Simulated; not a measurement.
Input

```yaml
crystal:
  lattice:
    - [3.870061378, -2.3126028483, 0.0]
    - [3.870061378, 2.3126028483, 0.0]
    - [0.0, 0.0, 9.8887352974]
  atoms:
    - { symbol: I, position: [0.8457315703, 0.1542684297, 0.1200270539] }
    - { symbol: I, position: [0.6542684297, 0.3457315703, 0.6200270539] }
    - { symbol: I, position: [0.1542684297, 0.8457315703, 0.8799729461] }
    - { symbol: I, position: [0.3457315703, 0.6542684297, 0.3799729461] }
hamiltonian:
  xc: r2scanh
  pseudopotentials:
    kind: paw
    paw:
      I: "pseudopotentials/I.paw"
basis:
  ecutwfc: 500
  fft_grid_basis: typed
kpoints:
  mp_grid: { grid: [4, 4, 2], shift: [0, 0, 0] }
magnetization:
  spin_polarized: false
scf:
  occupations: { method: fermi_dirac, width: 0.1 }
```

and its output:

```
Engine: dft, x86_64-unknown-linux-gnu
Pseudopotentials: kind: paw
Pseudopotential: I, paw, valence charge 17, recommended cutoff 500 eV (meta_gga) 
Functional definition: r2SCANh
  parameter a = 0.1
  parameter k0 = 0.174
  parameter k1 = 0.065
  parameter a1 = 4.9479
  exchange = (1 - a)*r2scan_x(k0 = k0, k1 = k1, a1 = a1) + a*exact_x
  correlation = r2scan_c
Crystal: 4 atoms, lattice volume = 177.007 Å³
Basis set: ecut = 500 eV, 4507 PW (Γ), exchange–correlation on 144×144×300 points (64 copies of the dense FFT grid, shifted against one another)
Bands: 41, of which v1, the nominal top of the filled ones, is band 34 counted from 1 (33 counted from 0)
Symmetry: 8 space group operations
Space group: Cmce (ITA 64), of the structure as read, at distance tolerance 5.6e-5 Å
k-points: 14 of 32
Non-local potential: I, projectors of the file, l = 0: 2, l = 1: 2, l = 2: 2, l = 3: 2
PAW form: soft (Blöchl's): semilocal exchange-correlation on the pseudo side does not see the compensation charge
PAW frozen core: I, regenerated for the run's functional, and the local potential with it (the file was generated under x = pbe(κ = 0.804, μ = 0.2195149727645171), c = pbe(β = 0.06672455060314922))
PAW one-centre angular grid: I, 590 points (default); XC on 160 Gauss nodes
Initial density: superposition of atomic densities (neutral atoms: chi_scale 0, normalization atom), corrected by the library's trained network
Initial wavefunctions: pseudopotential atomic-orbital guess
Functional: x = r2scan, c = r2scan; τ floored in thin density (d = 2e-4 eV/Å³), warm-up for x = 0.9 r2scan + 0.1 exact, c = r2scan; τ floored in thin density (d = 2e-4 eV/Å³)
SCF iter   1: F=—  HF=-30112.083306 eV  |F-HF|=—  |Δ(HF+E_count)|=         —  Δρ=3.14e-3  dr2=1.76e-2  dr2_τ=6.24e-3  ethr=1.77e-3  ⟨swp⟩=13.8  Hψ=2597  notcnv=0  reapply=1
iter 2 solved again at ethr=2.25e-6 eV; its pass at ethr=2.58e-5 eV (dr2=1.53e-3 eV) is discarded
SCF iter   2: F=—  HF=-30112.087155 eV  |F-HF|=—  |Δ(HF+E_count)|=   3.85e-3  Δρ=1.12e-3  dr2=1.51e-3  dr2_τ=4.04e-5  ethr=2.25e-6  ⟨swp⟩=2.1  Hψ=2731  notcnv=0  defer=1
SCF iter   3: F=-30112.087588 eV  HF=-30112.087499 eV  |F-HF|=8.87e-5  |Δ(HF+E_count)|=   3.44e-4  Δρ=3.57e-4  dr2=1.31e-4  dr2_τ=4.12e-6  ethr=2.22e-6  ⟨swp⟩=3.0  Hψ=1223  notcnv=0
SCF 1 stopped early in 3 iterations: F = -30112.087588 eV  dr2 = 1.31e-4
Initial density: handed on by an earlier stage of this run
Initial wavefunctions: those handed on with the density
Functional: x = 0.9 r2scan + 0.1 exact, c = r2scan; τ floored in thin density (d = 2e-4 eV/Å³)
Frozen-core exchange: fock
SCF iter   1: F=—  HF=-30112.170511 eV  |F-HF|=—  |Δ(HF+E_count)|=         —  Δρ=1.29e-3  dr2=2.35e-3  dr2_τ=2.73e-5  ethr=1.93e-6  ⟨swp⟩=9.6  Hψ=2473  notcnv=0
SCF iter   2: F=—  HF=-30112.170526 eV  |F-HF|=—  |Δ(HF+E_count)|=   1.48e-5  Δρ=4.57e-4  dr2=3.73e-4  dr2_τ=3.03e-6  ethr=1.93e-6  ⟨swp⟩=3.0  Hψ=1171  notcnv=0
SCF iter   3: F=—  HF=-30112.172072 eV  |F-HF|=—  |Δ(HF+E_count)|=   1.55e-3  Δρ=1.70e-4  dr2=3.73e-5  dr2_τ=6.26e-7  ethr=3.07e-7  ⟨swp⟩=4.0  Hψ=1383  notcnv=0
SCF iter   4: F=—  HF=-30112.172074 eV  |F-HF|=—  |Δ(HF+E_count)|=   2.41e-6  Δρ=3.65e-5  dr2=4.49e-6  dr2_τ=6.77e-8  ethr=4.33e-8  ⟨swp⟩=3.8  Hψ=1475  notcnv=0  defer=4
SCF iter   5: F=-30112.172096 eV  HF=-30112.172096 eV  |F-HF|=3.53e-7  |Δ(HF+E_count)|=   2.18e-5  Δρ=3.13e-5  dr2=1.23e-6  dr2_τ=2.60e-8  ethr=2.55e-9  ⟨swp⟩=5.1  Hψ=1857  notcnv=0  defer=8
SCF 2 stopped early in 5 iterations: F = -30112.172096 eV  dr2 = 1.23e-6
hybrid outer 1: dexx = +1.621e-3 eV, tail = 7.60e-6 eV
Frozen-core exchange: fock
SCF iter   1: F=—  HF=-30112.172094 eV  |F-HF|=—  |Δ(HF+E_count)|=         —  Δρ=1.04e-5  dr2=1.50e-7  dr2_τ=4.98e-9  ethr=5.59e-8  ⟨swp⟩=8.2  Hψ=1343  notcnv=0
SCF iter   2: F=-30112.172094 eV  HF=-30112.172094 eV  |F-HF|=3.01e-9  |Δ(HF+E_count)|=   3.54e-8  Δρ=3.66e-6  dr2=2.40e-8  dr2_τ=3.16e-10  ethr=2.15e-10  ⟨swp⟩=4.0  Hψ=1761  notcnv=0
SCF 3 converged in 2 iterations: F = -30112.172094 eV  dr2 = 2.40e-8
hybrid outer 2: dexx = +3.842e-8 eV, tail = 5.44e-8 eV, Δε = 5.02e-4 eV (about 9.92e-5 eV left of the loop's levels)
hybrid SCF converged: 2 outer / 7 inner (+3 warm-up), last move |dexx| = 3.84e-8 eV, tail = 5.44e-8 eV
Stability not checked: this state was not tested for a lower state beside it, because the functional holds exact exchange (a hybrid, or Hartree-Fock), whose exchange loop this test does not read (fock_operator; see scf.lower_state_search)
Free energy (F): -30112.172094 eV
Frozen-core exchange: fock
Harris-Foulkes:  -30112.172094 eV  (|F-HF|=3.01e-9)
Internal energy: -30112.172005 eV  (E = F + TS)
E sigma→0 (E₀):  -30112.172050 eV
Entropy (-TS):   -0.000089 eV (-0.022 meV/atom)
Fermi energy:    4.744511 eV
--- Per-component energies (eV) ---
  E_band       = -1744.532372
  E_kinetic    = 751.560231
  E_local      = -8366.341880  (includes V_loc(G=0)·N_el)
  E_nonlocal   = -368.623850
  E_hartree    = 4261.219033
  E_xc         = -438.653055
  E_vxc        = -503.301640  (∫ρ·V_xc dr)
  E_exx        = -91.126724  (= α·E_x^exact, valence–valence)
  E_paw        = -19299.199840  (= ΣΔE_a)
  E_vpaw       = -1626.141466  (= ΣTr[D̂ρ^β])
  E_aug_tail   = -0.000114  (compensation charges beyond the density's cutoff)
  E_vtau       = 28.139504  (kinetic-family band-sum trace: ∫τ·v_τ [+ j·A + Jᵃ·Aᵃ] dr)
  E_ewald      = -6560.781758
  E_core_change = -0.224048  (= ΣΔE_core)
  E_smearing   = -0.000089  (= −TS)
  E_closure    = -0.000000  (closes the sum)
  Σ components = -30112.172094   (vs F -30112.172094, Δ=0.00e0)
--- Band table (eV; the first three rows and the last of 14) ---
  k-point 0: bands = ["-42.9531", "-42.9476", "-42.8639", "-42.8585", "-42.8361", "-42.8315", "-42.8107", "-42.8062", "-42.7778", "-42.7770", "-42.7525", "-42.7518", "-42.4799", "-42.4794", "-42.4789", "-42.4779", "-42.4778", "-42.4773", "-42.4757", "-42.4746", "-10.4500", "-9.7980", "-8.5951", "-7.3593", "-0.8777", "0.7068", "1.9193", "2.1842", "2.2067", "2.5506", "2.5589", "3.2646", "3.3886", "3.7949", "5.6699", "6.6421"]
  k-point 1: bands = ["-42.9504", "-42.9504", "-42.8611", "-42.8611", "-42.8340", "-42.8340", "-42.8082", "-42.8082", "-42.7774", "-42.7774", "-42.7521", "-42.7521", "-42.4796", "-42.4796", "-42.4785", "-42.4785", "-42.4775", "-42.4775", "-42.4751", "-42.4751", "-10.2012", "-10.2012", "-7.9224", "-7.9224", "-0.1671", "-0.1671", "2.1988", "2.1988", "2.3369", "2.3369", "2.8699", "2.8699", "3.6230", "3.6230", "6.0181", "6.0181"]
  k-point 2: bands = ["-42.9521", "-42.9483", "-42.8632", "-42.8593", "-42.8353", "-42.8321", "-42.8100", "-42.8069", "-42.7776", "-42.7771", "-42.7524", "-42.7518", "-42.4798", "-42.4795", "-42.4784", "-42.4777", "-42.4776", "-42.4773", "-42.4757", "-42.4749", "-10.2365", "-9.7476", "-8.4212", "-7.5643", "-0.8646", "-0.0062", "1.2379", "1.3275", "1.9429", "2.2043", "3.0795", "3.1116", "3.4219", "3.4574", "5.9467", "6.4689"]
  k-point 13: bands = ["-42.9504", "-42.9504", "-42.8610", "-42.8610", "-42.8340", "-42.8340", "-42.8082", "-42.8082", "-42.7774", "-42.7774", "-42.7520", "-42.7520", "-42.4794", "-42.4794", "-42.4784", "-42.4784", "-42.4774", "-42.4774", "-42.4750", "-42.4750", "-9.9777", "-9.9777", "-7.7937", "-7.7937", "-0.1382", "-0.1382", "0.4823", "0.4823", "1.9780", "1.9780", "2.6534", "2.6534", "2.7363", "2.7363", "5.8712", "5.8712"]
  guard bands above this table: 5 of the run's 41 bands. The solve was not asked for them (output.publish_guard_bands: true or output.eigenvalues: true publishes all)
```

Run time: the run behind this (4 atoms in its input) took 2 min on 4 threads (processor not recorded). The program was a development build.
